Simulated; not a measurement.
Run on TiPt (CsCl type): DFT, PBE, all-electron LAPW, scalar-relativistic. This run: bulk in the slab's orientation.

The cell comes from a relaxation on PAW files under the same functional, begun from a prototype that needn't be the stable phase.

Command: `dft run input.yaml --threads 2 --pin off --max-ram 4096MiB --backend cpu --events-out ev --progress --plain --runs-dir out` It took 17 s on 2 threads of Intel(R) Xeon(R) 6975P-C (Granite Rapids) (shared host), peak memory 0.77 GiB.

```yaml
crystal:
  lattice:
    - [0.0, 0.0, 3.1800592154]
    - [3.1800592154, -3.1800592154, 0.0]
    - [3.1800592154, 3.1800592154, 0.0]
  atoms:
    - { symbol: Ti, position: [0.0, 0.0, 0.0] }
    - { symbol: Ti, position: [0.0, 0.5, 0.5] }
    - { symbol: Pt, position: [0.5, 0.5, 0.0] }
    - { symbol: Pt, position: [0.5, 0.0, 0.5] }
kpoints:
  mp_grid: { grid: [10, 7, 7] }
scf:
  occupations: { method: fermi_dirac, width: 0.08 }
hamiltonian:
  xc: pbe
  pseudopotentials: { kind: all_electron, lapw: { basis_error: 0.001 } }
output:
  forces: true
  stress: true
  eigenvalues: true
```

Output:

```
LAPW: plane waves up to 8.208 Å⁻¹, error target 1.0e-3 eV per atom; small_component_spin mean_spin; Ti in spheres of 1.337 Å, 12 of its electrons in bands, Dirac shells []; Pt in spheres of 1.417 Å, 42 of its electrons in bands, Dirac shells [] (how accurate: hamiltonian.pseudopotentials.lapw.basis_error, Limitations)
Engine: dft
Pseudopotentials: kind: all_electron
Pseudopotential: Ti, LAPW, valence charge 12, lapw/all_electron/scalar/gaussian/Ti, Koelling and Harmon's equation, gaussian nucleus
Pseudopotential: Pt, LAPW, valence charge 42, lapw/all_electron/scalar/gaussian/Pt, Koelling and Harmon's equation, gaussian nucleus
Functional definition: PBE
  parameter kappa = 0.804
  parameter beta = 0.06672455060314922
  exchange = pbe_x(kappa = kappa, mu = beta*pi^2/3)
  correlation = pbe_c(beta = beta)
Crystal: 4 atoms, lattice volume = 64.318 Å³
Basis set: ecut = 256.71316002012134 eV, 605 PW (Γ), exchange–correlation at level 2
Bands: 65, of which v1, the nominal top of the filled ones, is band 54 counted from 1 (53 counted from 0)
Symmetry: 32 space group operations
Space group: Pm-3m (ITA 221), of the structure as read, at distance tolerance 4.0e-5 Å
k-points: 60 of 490
Non-local potential: Ti, projectors of the file, none
Non-local potential: Pt, projectors of the file, none
Initial density: superposition of atomic densities (chi_scale 0.1, normalization cell, long waves kept (reshape's long-wave potential 0.00 eV rms))
Initial wavefunctions: plane waves of lowest kinetic energy (no species holds an atomic orbital)
Functional: x = pbe(κ = 0.804, μ = 0.2195149727645171), c = pbe(β = 0.06672455060314922)
iter 1 solved again at ethr=1.63e-3 eV; its pass at ethr=1.00e-1 eV (dr2=1.76e0 eV) is discarded
SCF iter   1: F=—  HF=-1048386.421456 eV  |F-HF|=—  |Δ(HF+E_count)|=         —  Δρ=4.70e-2  dr2=1.76e0  ethr=1.63e-3  ⟨swp⟩=2.0  Hψ=25080  notcnv=0
preconditioner: auto → Kerker (q_TF=auto, 2.974 Å⁻¹)  [metal: Δε(μ)=0.015 eV  Ē_g=5.887 eV  σ=0.080 eV  W_gap=0.05  n_scr=30 (ndim 8)  ℏωp=24.5 eV  f_vac=0.000  D(μ)=6.89/eV (n_scr^D=80)]
SCF iter   2: F=—  HF=-1048386.665142 eV  |F-HF|=—  |Δ(HF+E_count)|=   2.44e-1  Δρ=5.57e-2  dr2=3.74e0  ethr=1.63e-3  ⟨swp⟩=2.8  Hψ=11671  notcnv=0
iter 3 solved again at ethr=7.68e-5 eV; its pass at ethr=1.63e-3 eV (dr2=8.30e-2 eV) is discarded
SCF iter   3: F=—  HF=-1048384.523165 eV  |F-HF|=—  |Δ(HF+E_count)|=    2.14e0  Δρ=1.11e-2  dr2=8.29e-2  ethr=7.68e-5  ⟨swp⟩=2.0  Hψ=19705  notcnv=0
SCF iter   4: F=—  HF=-1048384.499739 eV  |F-HF|=—  |Δ(HF+E_count)|=   2.34e-2  Δρ=5.88e-3  dr2=1.93e-2  ethr=7.68e-5  ⟨swp⟩=2.0  Hψ=11721  notcnv=0
SCF iter   5: F=—  HF=-1048384.502057 eV  |F-HF|=—  |Δ(HF+E_count)|=   2.32e-3  Δρ=3.36e-3  dr2=1.24e-2  ethr=1.79e-5  ⟨swp⟩=2.0  Hψ=11728  notcnv=0
SCF iter   6: F=—  HF=-1048384.500904 eV  |F-HF|=—  |Δ(HF+E_count)|=   1.15e-3  Δρ=1.30e-3  dr2=1.60e-3  ethr=1.15e-5  ⟨swp⟩=2.0  Hψ=11630  notcnv=0
SCF iter   7: F=—  HF=-1048384.500582 eV  |F-HF|=—  |Δ(HF+E_count)|=   3.22e-4  Δρ=7.62e-4  dr2=6.00e-4  ethr=1.48e-6  ⟨swp⟩=2.1  Hψ=11737  notcnv=0
SCF iter   8: F=—  HF=-1048384.500077 eV  |F-HF|=—  |Δ(HF+E_count)|=   5.05e-4  Δρ=1.72e-4  dr2=1.96e-5  ethr=5.56e-7  ⟨swp⟩=2.0  Hψ=11733  notcnv=0
SCF iter   9: F=—  HF=-1048384.500068 eV  |F-HF|=—  |Δ(HF+E_count)|=   9.06e-6  Δρ=5.31e-5  dr2=2.84e-6  ethr=1.82e-8  ⟨swp⟩=2.0  Hψ=11731  notcnv=0
SCF iter  10: F=-1048384.500068 eV  HF=-1048384.500068 eV  |F-HF|=7.92e-9  |Δ(HF+E_count)|=   4.84e-7  Δρ=9.52e-6  dr2=5.53e-8  ethr=2.63e-9  ⟨swp⟩=2.0  Hψ=11730  notcnv=0
SCF 1 converged in 10 iterations: F = -1048384.500068 eV  dr2 = 5.53e-8
SCF converged after 10 iterations
Free energy (F): -1048384.500068 eV
Harris-Foulkes:  -1048384.500068 eV  (|F-HF|=7.92e-9)
Internal energy: -1048384.374098 eV  (E = F + TS)
E sigma→0 (E₀):  -1048384.437083 eV
Entropy (-TS):   -0.125970 eV (-31.492 meV/atom)
Fermi energy:    21.419727 eV
--- Per-component energies (eV) ---
  E_band       = -7413.562969
  E_kinetic    = 1184698.546433
  E_xc         = -21683.769950
  E_electrostatic = -2211399.150581  (all electrons and nuclei)
  E_smearing   = -0.125970  (= −TS)
  E_closure    = 0.000000  (closes the sum)
  E_atoms      = -1048355.677763  (free atoms, spherical and without spin; not in F)
  Σ components = -1048384.500068   (vs F -1048384.500068, Δ=0.00e0)
  Basis errors (estimates in eV, not in F): energy 2.1e-4 per atom: plane waves 1.7e-4 (8.9e-5 summed), levels above the bands 9.7e-36, relativity 4.5e-8, radial functions 3.7e-5, core shells 2.5e-7; eigenvalues (radial functions only) 1.4e-6; not estimated: angular momenta, meshes, grids; target (lapw.basis_error) 1.0e-3; muffin-tin radii Ti 1.337 Å, Pt 1.417 Å
--- Forces (eV/Å), atoms counted from 1 ---
  atom   1  Ti     0.00000000    -0.00000000     0.00000000
  atom   2  Ti     0.00000000    -0.00000000    -0.00000000
  atom   3  Pt     0.00000000     0.00000000     0.00000000
  atom   4  Pt     0.00000000     0.00000000     0.00000000
  max |Σ_I F_I| component: 3.08e-29 eV/Å
--- Stress (GPa, compression-positive) ---
       -0.269071      -0.000000      -0.000000
       -0.000000      -0.269071       0.000000
       -0.000000       0.000000       0.694272
  P = ⅓ Tr σ = 0.0520 GPa (0.520 kbar)
--- Band table (eV; the first three rows and the last of 60) ---
  k-point 0: bands = ["-282.2012", "-282.2012", "-282.2000", "-282.2000", "-282.2000", "-282.2000", "-282.1870", "-282.1870", "-282.1843", "-282.1843", "-77.3911", "-77.3885", "-45.9415", "-45.9414", "-45.9308", "-45.9306", "-45.9303", "-45.9303", "-45.9303", "-45.9303", "-45.9226", "-45.9226", "-45.9223", "-45.9223", "-45.9204", "-45.9203", "-36.1925", "-36.1651", "-31.6350", "-31.6350", "-31.5867", "-31.5867", "-31.5802", "-31.5712", "-12.4879", "-12.4879", "-12.3549", "-12.3549", "-12.3540", "-12.3310", "12.7362", "15.5281", "15.5914", "15.7741", "15.7793", "17.2174", "17.2174", "18.4182", "18.4215", "18.4215", "19.9171", "20.5506", "21.4481", "21.4481", "22.0514", "22.0535", "22.4466", "23.5660", "23.6374", "23.6382", "23.6382", "23.8711", "23.8711", "27.3386", "28.9011"]
  k-point 1: bands = ["-282.2012", "-282.2012", "-282.2000", "-282.2000", "-282.2000", "-282.2000", "-282.1870", "-282.1870", "-282.1843", "-282.1843", "-77.3910", "-77.3886", "-45.9415", "-45.9414", "-45.9308", "-45.9306", "-45.9303", "-45.9303", "-45.9303", "-45.9303", "-45.9226", "-45.9226", "-45.9223", "-45.9223", "-45.9204", "-45.9203", "-36.1915", "-36.1669", "-31.6326", "-31.6319", "-31.5891", "-31.5883", "-31.5797", "-31.5716", "-12.4840", "-12.4815", "-12.3642", "-12.3616", "-12.3534", "-12.3327", "12.9301", "15.5367", "15.7220", "15.8665", "15.8887", "17.2718", "17.3463", "18.3563", "18.3717", "18.4855", "19.3530", "19.9283", "21.4418", "21.7864", "21.9650", "22.0532", "22.3235", "23.2659", "23.3146", "23.6271", "23.6436", "23.8551", "23.8575", "27.7182", "28.6755"]
  k-point 2: bands = ["-282.2012", "-282.2012", "-282.2000", "-282.2000", "-282.2000", "-282.2000", "-282.1870", "-282.1870", "-282.1843", "-282.1843", "-77.3906", "-77.3890", "-45.9415", "-45.9414", "-45.9308", "-45.9307", "-45.9303", "-45.9303", "-45.9303", "-45.9303", "-45.9225", "-45.9225", "-45.9223", "-45.9223", "-45.9204", "-45.9203", "-36.1887", "-36.1716", "-31.6259", "-31.6234", "-31.5958", "-31.5933", "-31.5784", "-31.5728", "-12.4714", "-12.4633", "-12.3886", "-12.3804", "-12.3513", "-12.3370", "13.4819", "15.4517", "16.0829", "16.0982", "16.2281", "17.4270", "17.7029", "18.1767", "18.2106", "18.4121", "18.6011", "18.7719", "21.3666", "21.7857", "22.0348", "22.0550", "22.0622", "22.5554", "22.5787", "23.0416", "23.6633", "23.8122", "24.7278", "28.0300", "28.1930"]
  k-point 59: bands = ["-282.2012", "-282.2012", "-282.2000", "-282.2000", "-282.2000", "-282.2000", "-282.1870", "-282.1870", "-282.1843", "-282.1843", "-77.3886", "-77.3884", "-45.9415", "-45.9415", "-45.9307", "-45.9307", "-45.9303", "-45.9303", "-45.9302", "-45.9302", "-45.9225", "-45.9225", "-45.9222", "-45.9222", "-45.9207", "-45.9207", "-36.1660", "-36.1645", "-31.6347", "-31.6324", "-31.6283", "-31.6282", "-31.5802", "-31.5779", "-12.4888", "-12.4878", "-12.4870", "-12.4811", "-12.3396", "-12.3328", "15.5393", "15.6372", "15.6456", "15.6515", "17.1853", "17.1888", "17.2518", "17.2731", "19.5369", "19.9253", "20.4013", "20.5620", "21.1875", "21.2412", "21.2456", "21.8121", "22.3769", "22.4911", "23.5698", "23.6855", "23.7845", "23.8205", "24.1689", "24.1700", "27.2805"]
```

Next run, as changes to the input before:

```diff
   lattice:
-    - [0.0, 0.0, 3.1800592154]
-    - [3.1800592154, -3.1800592154, 0.0]
-    - [3.1800592154, 3.1800592154, 0.0]
+    - [3.1800592154, 0.0, 0.0]
+    - [0.0, 4.4972828715, 0.0]
+    - [0.0, 0.0, 20.4973]
   atoms:
-    - { symbol: Ti, position: [0.0, 0.0, 0.0] }
-    - { symbol: Ti, position: [0.0, 0.5, 0.5] }
-    - { symbol: Pt, position: [0.5, 0.5, 0.0] }
-    - { symbol: Pt, position: [0.5, 0.0, 0.5] }
+    - { symbol: Ti, position: [0.75, 0.25, 0.390295725] }
+    - { symbol: Pt, position: [0.25, 0.75, 0.390295725] }
+    - { symbol: Ti, position: [0.75, 0.75, 0.5] }
+    - { symbol: Pt, position: [0.25, 0.25, 0.5] }
+    - { symbol: Ti, position: [0.75, 0.25, 0.609704275] }
+    - { symbol: Pt, position: [0.25, 0.75, 0.609704275] }
 kpoints:
-  mp_grid: { grid: [10, 7, 7] }
+  mp_grid: { grid: [10, 7, 1] }
 scf:
   eigenvalues: true
+  populations: true
+  dos: { projected: true, de: 0.2, e_range: [-14, 8] }
+efield:
+  axis: 3
+  amplitude: 0
+  dipole_correction: true
```

Command: `dft run input.yaml --threads 2 --pin off --max-ram 4096MiB --backend cpu --events-out ev --progress --plain --runs-dir out` It took 90 s on 2 threads of Intel(R) Xeon(R) 6975P-C (Granite Rapids), on a shared host, peak memory 1.3 GiB.

Results part of the output:

```
SCF 1 converged in 10 iterations: F = -1572574.114866 eV  dr2 = 6.89e-8
SCF converged after 10 iterations
Free energy (F): -1572574.114866 eV
Harris-Foulkes:  -1572574.114866 eV  (|F-HF|=3.33e-8)
Internal energy: -1572573.927634 eV  (E = F + TS)
E sigma→0 (E₀):  -1572574.021250 eV
Entropy (-TS):   -0.187232 eV (-31.205 meV/atom)
Fermi energy:    4.203869 eV
Dipole field:    D = -0.000000 V/Å  (p = -0.000000 e·Å, saw-weighted, corrected)
Work function:   Φ+ = 4.3484 eV   Φ− = 4.3484 eV
Levels:          The Fermi level and band energies are counted from a zero that moves with the ramp; work functions are not
[... lines left out ...]
  k-point 2: bands = ["-299.5098", "-299.5077", "-299.5060", "-299.5033", "-299.4862", "-299.1792", "-299.1792", "-299.1643", "-299.1643", "-299.1455", "-299.1455", "-299.1189", "-299.1189", "-299.1139", "-299.1139", "-94.6904", "-94.3108", "-94.3108", "-63.2474", "-63.2422", "-63.2406", "-63.2394", "-63.2296", "-63.2292", "-63.2220", "-62.9120", "-62.9120", "-62.9093", "-62.9093", "-62.8859", "-62.8859", "-62.8716", "-62.8716", "-62.8639", "-62.8639", "-62.8405", "-62.8405", "-62.8396", "-62.8396", "-53.5452", "-53.5451", "-53.5080", "-48.9129", "-48.9045", "-48.8530", "-48.5898", "-48.5895", "-48.5201", "-48.5201", "-48.4135", "-48.4114", "-29.8836", "-29.8662", "-29.8112", "-29.8011", "-29.7228", "-29.6982", "-29.6900", "-29.6112", "-29.6096", "-3.0211", "-1.5995", "-1.3400", "-0.7264", "-0.6976", "-0.5579", "-0.0592", "0.3608", "0.6407", "0.6464", "1.0505", "1.1454", "1.2155", "1.3619", "1.5789", "1.8068", "1.8949", "2.4437", "2.9083", "3.4067", "3.9203", "4.1178", "4.3672", "4.4425", "4.6950", "4.7699", "4.9301", "5.0786", "5.3560", "5.5097", "5.7267", "5.7712", "5.9085", "6.0647", "6.0669", "7.1209", "7.9011", "8.7997"]
  k-point 23: bands = ["-299.5098", "-299.5077", "-299.5060", "-299.5033", "-299.4862", "-299.1792", "-299.1792", "-299.1643", "-299.1643", "-299.1455", "-299.1455", "-299.1189", "-299.1189", "-299.1139", "-299.1139", "-94.6891", "-94.3095", "-94.3095", "-63.2474", "-63.2422", "-63.2406", "-63.2394", "-63.2295", "-63.2290", "-63.2223", "-62.9119", "-62.9119", "-62.9095", "-62.9095", "-62.8859", "-62.8859", "-62.8716", "-62.8716", "-62.8639", "-62.8639", "-62.8407", "-62.8407", "-62.8395", "-62.8395", "-53.5305", "-53.5298", "-53.4935", "-48.9110", "-48.9044", "-48.9021", "-48.5880", "-48.5867", "-48.5719", "-48.5707", "-48.4091", "-48.4087", "-29.8674", "-29.8510", "-29.8425", "-29.8004", "-29.7742", "-29.7535", "-29.7498", "-29.7091", "-29.6731", "-1.2005", "-1.1920", "-1.0861", "-1.0173", "-0.4747", "-0.0948", "0.0953", "0.0992", "0.3237", "0.4169", "0.4711", "0.7568", "0.9838", "2.1584", "2.4479", "2.9764", "3.1797", "3.4580", "3.4737", "3.7727", "4.3592", "4.6769", "4.8921", "4.9010", "4.9263", "5.1733", "5.3175", "5.6915", "5.7159", "6.1066", "6.1518", "6.1787", "6.4286", "6.7568", "7.4019", "7.6544", "8.9267", "9.0092"]
--- Löwdin populations: 6 sites ---
  site symbol       q [e]
     0     Ti     21.6276
     1     Pt     78.1205
     2     Ti     21.6735
     3     Pt     77.9746
     4     Ti     21.6276
     5     Pt     78.1205
  spilling = 0.002852 (of n_electrons = 300.000000)
```

Next run (atoms relaxed), as changes to the input before:

```diff
   atoms:
-    - { symbol: Ti, position: [0.75, 0.25, 0.390295725] }
-    - { symbol: Pt, position: [0.25, 0.75, 0.390295725] }
-    - { symbol: Ti, position: [0.75, 0.75, 0.5] }
-    - { symbol: Pt, position: [0.25, 0.25, 0.5] }
-    - { symbol: Ti, position: [0.75, 0.25, 0.609704275] }
-    - { symbol: Pt, position: [0.25, 0.75, 0.609704275] }
+    - { symbol: Ti, position: [0.75, 0.25, 0.3899236546] }
+    - { symbol: Pt, position: [0.25, 0.75, 0.4000310398] }
+    - { symbol: Ti, position: [0.75, 0.75, 0.4999999957] }
+    - { symbol: Pt, position: [0.25, 0.25, 0.5000000053] }
+    - { symbol: Ti, position: [0.75, 0.25, 0.6100763504] }
+    - { symbol: Pt, position: [0.25, 0.75, 0.5999689543] }
 kpoints:
   eigenvalues: true
-  populations: true
-  dos: { projected: true, de: 0.2, e_range: [-14, 8] }
+relax:
+  f_tol: 0.01
+  max_steps: 12
 efield:
```

Results part of the output:

```
SCF converged after 3 iterations
Free energy (F): -1572574.318318 eV
Harris-Foulkes:  -1572574.318318 eV  (|F-HF|=3.24e-8)
Internal energy: -1572574.131145 eV  (E = F + TS)
E sigma→0 (E₀):  -1572574.224732 eV
Entropy (-TS):   -0.187172 eV (-31.195 meV/atom)
Fermi energy:    4.460432 eV
Dipole field:    D = 0.000000 V/Å  (p = 0.000000 e·Å, saw-weighted, corrected)
Work function:   Φ+ = 3.9823 eV   Φ− = 3.9823 eV
Levels:          The Fermi level and band energies are counted from a zero that moves with the ramp; work functions are not
--- Per-component energies (eV) ---
[... lines left out ...]
  k-point 2: bands = ["-435.0339", "-435.0339", "-435.0269", "-435.0269", "-434.9839", "-434.9839", "-434.9403", "-434.9004", "-434.8932", "-299.3013", "-299.2967", "-299.2945", "-299.2927", "-299.2714", "-299.1688", "-299.1688", "-299.1631", "-299.1631", "-299.1574", "-299.1574", "-299.1461", "-299.1461", "-299.1431", "-299.1431", "-94.4848", "-94.3317", "-94.3317", "-63.0354", "-63.0353", "-63.0350", "-63.0328", "-63.0168", "-63.0144", "-63.0067", "-62.9025", "-62.9025", "-62.9018", "-62.9018", "-62.8917", "-62.8916", "-62.8849", "-62.8849", "-62.8849", "-62.8849", "-62.8731", "-62.8731", "-62.8726", "-62.8726", "-53.3249", "-53.3244", "-53.2517", "-48.7323", "-48.7169", "-48.6181", "-48.5705", "-48.5686", "-48.5308", "-48.5307", "-48.4910", "-48.4836", "-29.6608", "-29.6488", "-29.5870", "-29.5740", "-29.4988", "-29.4561", "-29.4504", "-29.3975", "-29.3961", "-3.0256", "-1.5707", "-1.2792", "-0.9411", "-0.6041", "-0.5617", "0.0145", "0.2221", "0.5705", "0.6669", "1.0786", "1.1444", "1.2883", "1.4037", "1.6212", "1.7437", "1.9408", "2.7417", "2.9051", "3.7001", "4.1634", "4.5391", "4.7097", "4.7471", "4.8821", "5.0176", "5.0996", "5.3227", "5.5611", "5.7244", "5.9766", "6.0063", "6.0755", "6.4752", "6.6132", "7.3028", "8.2365", "8.7231", "9.2329"]
  k-point 23: bands = ["-435.0339", "-435.0339", "-435.0269", "-435.0269", "-434.9839", "-434.9839", "-434.9403", "-434.9004", "-434.8932", "-299.3013", "-299.2967", "-299.2945", "-299.2927", "-299.2714", "-299.1688", "-299.1688", "-299.1631", "-299.1631", "-299.1574", "-299.1574", "-299.1461", "-299.1461", "-299.1431", "-299.1431", "-94.4835", "-94.3304", "-94.3304", "-63.0354", "-63.0353", "-63.0350", "-63.0328", "-63.0167", "-63.0143", "-63.0070", "-62.9024", "-62.9024", "-62.9020", "-62.9020", "-62.8916", "-62.8916", "-62.8849", "-62.8849", "-62.8848", "-62.8848", "-62.8729", "-62.8729", "-62.8728", "-62.8728", "-53.3102", "-53.3096", "-53.2352", "-48.7308", "-48.7162", "-48.6692", "-48.5838", "-48.5792", "-48.5704", "-48.5630", "-48.4866", "-48.4836", "-29.6476", "-29.6443", "-29.6341", "-29.5732", "-29.5504", "-29.5402", "-29.5366", "-29.4429", "-29.4333", "-1.3732", "-1.1394", "-1.1350", "-1.0485", "-0.4501", "-0.0170", "0.2697", "0.3402", "0.3728", "0.4841", "0.5666", "0.7857", "0.8260", "2.3405", "2.6334", "3.2599", "3.3467", "3.3884", "3.5274", "3.7845", "4.2561", "4.6193", "5.1241", "5.2303", "5.2864", "5.3163", "5.5795", "5.9519", "5.9529", "6.2736", "6.2976", "6.4060", "6.5776", "7.0307", "7.6113", "8.0986", "9.2627", "9.3441", "10.2272"]
--- Relaxed structure (2 steps of the walk, 2 accepted, 0 SCFs on fresh bases) ---
  F+E_penalty+E_count = -1572574.31831758 eV   max|allowed force component| = 1.396e-3 eV/Å
  atoms:
    - { symbol: Ti, position: [0.75, 0.25, 0.3899236546] }
    - { symbol: Pt, position: [0.25, 0.7499999999999999, 0.40003103980000004] }
    - { symbol: Ti, position: [0.75, 0.7499999999999999, 0.4999999957] }
    - { symbol: Pt, position: [0.25, 0.25, 0.5000000053] }
    - { symbol: Ti, position: [0.75, 0.25, 0.6100763504] }
    - { symbol: Pt, position: [0.25, 0.7499999999999999, 0.5999689543] }
```

Spin–orbit coupling is left out, which matters for the heavy atoms.
